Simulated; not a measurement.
Method: DFT PBE, scalar-relativistic, plane waves, PAW. All cells share a 420 eV cutoff and Γ-centred k meshes spaced at most about 0.3 Å⁻¹ (about 0.25 or finer for metals, 2π included). No spin polarisation in the final relaxations.

These are static total energies at zero pressure.

Compare these two cells of MgZr2N2, each relaxed at this level.

A.

```
CELL_PARAMETERS angstrom
3.21463 0.00000 0.00000
-1.60732 2.78396 0.00000
0.00000 0.00000 15.93418
ATOMIC_POSITIONS crystal
Mg 0.00000 0.00000 0.50000
Mg 0.00000 0.00000 0.00000
Zr 0.66667 0.33333 0.34246
Zr 0.33333 0.66667 0.84246
Zr 0.66667 0.33333 0.15754
Zr 0.33333 0.66667 0.65754
N 0.33333 0.66667 0.41625
N 0.66667 0.33333 0.91625
N 0.33333 0.66667 0.08375
N 0.66667 0.33333 0.58375
```

B.

```
CELL_PARAMETERS angstrom
1.55602 -7.73345 0.00000
1.55602 7.73345 0.00000
0.00000 0.00000 3.18045
ATOMIC_POSITIONS crystal
Mg 0.00000 0.00000 0.00000
Zr 0.64985 0.35015 0.50000
Zr 0.35015 0.64985 0.50000
N 0.85496 0.14504 0.00000
N 0.14504 0.85496 0.00000
```

Question: Which form is favoured at zero pressure, and by what margin per atom?

Answer: B is lower, by 39 meV/atom. A has space group P6_3/mmc (No. 194), 14.3 Å³/atom and no gap on its mesh; B has space group Cmmm (No. 65), 15.3 Å³/atom and no gap. Counting N atoms around Mg and Zr (those within 1.25 times the shortest such distance or 1.15 times the sum of covalent radii, 1.27 where that leaves under three), A has Mg 6, Zr 3 and B has Mg 2, Zr 4. The lower one is the more open, so pressure narrows the difference. In A, around Mg lie 6 N at 2.29 Å and 6 Zr at 3.12 Å; around Zr lie 3 N at 2.20 Å, 1 Zr at 2.95 Å, 3 Mg at 3.12 Å and 6 Zr at 3.21 Å; around N lie 3 Zr at 2.20 Å and 3 Mg at 2.29 Å. In B, Mg is surrounded by 2 N at 2.24 Å, 4 Mg at 3.11–3.18 Å and 8 Zr at 3.21 Å; Zr has 4 N at 2.23 Å, 4 Zr at 3.11–3.18 Å and 4 Mg at 3.21 Å; N has 4 Zr at 2.23 Å and 1 Mg at 2.24 Å. Both come from invented guesses. A third cell relaxed alike, in I4/mmm, lies 0.30 eV/atom below the lower of the two.

Cells relaxed within their symmetry can be saddle points.

Time and hardware: 3 of the runs behind this (PBE cell relaxation; inputs of 5 to 10 atoms) took 1.8 to 3.1 min of wall time each, on one thread of Intel Xeon Platinum 8488C (Sapphire Rapids). Launch command: `dft run input.yaml --threads 1 --pin off --max-ram 2560MiB --backend cpu --events-out ev --progress --plain --runs-dir out`. The hosts were shared, so the times are rough. The program was a development build.
